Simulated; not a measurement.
# A Ti vacancy in cubic perovskite CaTiO3, 39 atoms, charge −4

A calculation with the program (PAW, plane waves); the settings stand in the input.

The input as it was run:

```yaml
crystal:
  lattice:
    - [7.682614, 0.000000, 0.000000]
    - [0.000000, 7.682614, 0.000000]
    - [0.000000, 0.000000, 7.682614]
  atoms:
    - { symbol: Ca, position: [0.005013, 0.986433, 0.055421] }
    - { symbol: Ca, position: [0.028787, 0.047445, 0.494683] }
    - { symbol: Ca, position: [0.045430, 0.441910, 0.054584] }
    - { symbol: Ca, position: [0.996462, 0.507980, 0.526303] }
    - { symbol: Ca, position: [0.439318, 0.024389, 0.022165] }
    - { symbol: Ca, position: [0.481610, 0.038015, 0.470973] }
    - { symbol: Ca, position: [0.511920, 0.517620, 0.975930] }
    - { symbol: Ca, position: [0.480389, 0.470686, 0.418228] }
    - { symbol: Ti, position: [0.255583, 0.264754, 0.755875] }
    - { symbol: Ti, position: [0.243455, 0.736836, 0.260348] }
    - { symbol: Ti, position: [0.252959, 0.760648, 0.749778] }
    - { symbol: Ti, position: [0.756052, 0.248185, 0.239682] }
    - { symbol: Ti, position: [0.751292, 0.262615, 0.747032] }
    - { symbol: Ti, position: [0.745272, 0.746708, 0.261677] }
    - { symbol: Ti, position: [0.753849, 0.771124, 0.752717] }
    - { symbol: O, position: [0.194853, 0.187639, 0.979112] }
    - { symbol: O, position: [0.295282, 0.278112, 0.521988] }
    - { symbol: O, position: [0.225003, 0.800306, 0.988230] }
    - { symbol: O, position: [0.268324, 0.676251, 0.495870] }
    - { symbol: O, position: [0.809786, 0.210402, 0.004970] }
    - { symbol: O, position: [0.696075, 0.287522, 0.510802] }
    - { symbol: O, position: [0.771841, 0.794691, 0.992481] }
    - { symbol: O, position: [0.724922, 0.687925, 0.492866] }
    - { symbol: O, position: [0.981365, 0.298913, 0.312966] }
    - { symbol: O, position: [0.994279, 0.247920, 0.700067] }
    - { symbol: O, position: [0.000657, 0.687148, 0.254616] }
    - { symbol: O, position: [0.997519, 0.776803, 0.697817] }
    - { symbol: O, position: [0.520880, 0.201432, 0.232650] }
    - { symbol: O, position: [0.501449, 0.261969, 0.823150] }
    - { symbol: O, position: [0.506634, 0.799389, 0.235931] }
    - { symbol: O, position: [0.497679, 0.732105, 0.773256] }
    - { symbol: O, position: [0.217705, 0.974954, 0.287145] }
    - { symbol: O, position: [0.276823, 0.993180, 0.691726] }
    - { symbol: O, position: [0.307363, 0.517032, 0.179653] }
    - { symbol: O, position: [0.219203, 0.500870, 0.802754] }
    - { symbol: O, position: [0.807685, 0.989652, 0.295095] }
    - { symbol: O, position: [0.719400, 0.001235, 0.696450] }
    - { symbol: O, position: [0.707571, 0.497830, 0.198597] }
    - { symbol: O, position: [0.773993, 0.499827, 0.792744] }
  symmetry: { detect: false }
kpoints:
  mp_grid: { grid: [1, 1, 1], shift: [0.25, 0.25, 0.25] }
hamiltonian:
  xc: pbesol
total_charge: -4
scf:
  occupations: { method: fermi_dirac, width: 0.01 }
neb:
  images: 5
  f_tol: 0.06
  max_iterations: 90
  relax_end_points: true
  final_atoms:
    - { symbol: Ca, position: [0.005013, 0.986433, 0.055421] }
    - { symbol: Ca, position: [0.028787, 0.047445, 0.494683] }
    - { symbol: Ca, position: [0.045430, 0.441910, 0.054584] }
    - { symbol: Ca, position: [0.996462, 0.507980, 0.526303] }
    - { symbol: Ca, position: [0.439318, 0.024389, 0.022165] }
    - { symbol: Ca, position: [0.481610, 0.038015, 0.470973] }
    - { symbol: Ca, position: [0.511920, 0.517620, 0.975930] }
    - { symbol: Ca, position: [0.480389, 0.470686, 0.418228] }
    - { symbol: Ti, position: [0.255583, 0.264754, 0.755875] }
    - { symbol: Ti, position: [0.250000, 0.250000, 0.250000] }
    - { symbol: Ti, position: [0.252959, 0.760648, 0.749778] }
    - { symbol: Ti, position: [0.756052, 0.248185, 0.239682] }
    - { symbol: Ti, position: [0.751292, 0.262615, 0.747032] }
    - { symbol: Ti, position: [0.745272, 0.746708, 0.261677] }
    - { symbol: Ti, position: [0.753849, 0.771124, 0.752717] }
    - { symbol: O, position: [0.194853, 0.187639, 0.979112] }
    - { symbol: O, position: [0.295282, 0.278112, 0.521988] }
    - { symbol: O, position: [0.225003, 0.800306, 0.988230] }
    - { symbol: O, position: [0.268324, 0.676251, 0.495870] }
    - { symbol: O, position: [0.809786, 0.210402, 0.004970] }
    - { symbol: O, position: [0.696075, 0.287522, 0.510802] }
    - { symbol: O, position: [0.771841, 0.794691, 0.992481] }
    - { symbol: O, position: [0.724922, 0.687925, 0.492866] }
    - { symbol: O, position: [0.981365, 0.298913, 0.312966] }
    - { symbol: O, position: [0.994279, 0.247920, 0.700067] }
    - { symbol: O, position: [0.000657, 0.687148, 0.254616] }
    - { symbol: O, position: [0.997519, 0.776803, 0.697817] }
    - { symbol: O, position: [0.520880, 0.201432, 0.232650] }
    - { symbol: O, position: [0.501449, 0.261969, 0.823150] }
    - { symbol: O, position: [0.506634, 0.799389, 0.235931] }
    - { symbol: O, position: [0.497679, 0.732105, 0.773256] }
    - { symbol: O, position: [0.217705, 0.974954, 0.287145] }
    - { symbol: O, position: [0.276823, 0.993180, 0.691726] }
    - { symbol: O, position: [0.307363, 0.517032, 0.179653] }
    - { symbol: O, position: [0.219203, 0.500870, 0.802754] }
    - { symbol: O, position: [0.807685, 0.989652, 0.295095] }
    - { symbol: O, position: [0.719400, 0.001235, 0.696450] }
    - { symbol: O, position: [0.707571, 0.497830, 0.198597] }
    - { symbol: O, position: [0.773993, 0.499827, 0.792744] }
```

Command:

```sh
dft run in.yaml --threads 8 --pin off --max-ram 118750MiB --runs-dir r --events-out ev --progress --plain --backend cuda --devices 0, --max-vram 170GiB
```

The output:

```
2488", "-11.2032", "-11.1685", "-11.1568", "-11.1240", "-11.1032", "-11.0825", "-11.0092", "-10.9784", "-10.9503", "-10.9260", "-10.8923", "-10.8594", "-10.7852", "-10.7589", "-10.6748", "-10.6579", "-10.6412", "-10.5900", "-10.5575", "-10.4897", "-10.4803", "-8.5957", "-8.2103", "-8.1705", "-8.1078", "-8.0272", "-7.9518", "-7.9116", "-7.7998", "-7.7716", "-7.7392", "-7.6603", "-7.6029", "-7.5753", "-7.5435", "-7.5183", "-7.4983", "-7.4487", "-7.4045", "-7.2086", "-7.1504", "-7.0349", "-6.7313", "-6.6555", "-6.5215", "4.0049", "4.0469", "4.0994", "4.1445", "4.1780", "4.2288", "4.2594", "4.3098", "4.3579", "4.4318", "4.5075", "4.5315", "4.5522", "4.6165", "4.6862", "4.9687", "5.0065", "5.0542", "5.0701", "5.1508", "5.1703", "5.2564", "5.2895", "5.3069", "5.3666", "5.4480", "5.4845", "5.5251", "5.5788", "5.6075", "5.7013", "5.7471", "5.8127", "5.8556", "5.9137", "6.0105", "6.0466", "6.1392", "6.2152", "6.4649", "6.5013", "6.6520", "6.6862", "6.7388", "6.8030", "6.8406", "6.9292", "6.9616", "6.9922", "7.0491", "7.1526", "7.1863", "7.2131", "7.2662", "7.3029", "7.3414", "7.4086", "7.4222", "7.4857", "7.5134", "7.5806", "7.6198", "7.6726", "7.6858", "7.7873", "7.8279", "7.8745", "7.9052", "7.9967", "8.1026", "8.1779", "8.3922", "11.0987", "11.2141", "11.2566", "11.6172", "11.7033", "11.7718", "11.8279", "11.8998", "11.9715", "12.0417", "12.1157", "12.1646", "12.2810", "12.3504", "12.3818", "12.4016", "12.4739", "12.5445", "12.5732", "12.6645", "12.7654", "13.6052", "13.6941", "13.7725", "13.9911", "14.0419", "14.3035", "14.4506", "14.5303", "14.5896", "14.7107", "14.7991", "14.9431", "14.9963", "15.0597", "15.1134", "15.1987", "15.2631", "15.3332"]
End of that report.
Error: NEB band did not converge after 90 iterations: max|band force component| = 7.25e-2 eV/Å (threshold 6.0e-2); raise `neb.max_iterations` in a new run, which can start from the last band evaluated (`neb.initial_path`, with `crystal.atoms` and `neb.final_atoms` set to its first and last images), add images, or start from endpoints closer to local minima. Where this run's directory can be resume
a run's events are kept only if it was started with --events-out <file>, and are in that file
```

The run did not converge.

The PBEsol path search behind this (39 atoms in its input) lasted 62 s of wall time on one NVIDIA GB200 GPU, with 8 threads of Arm Neoverse V2. The host was shared, so the time is rough. The program was a development build.
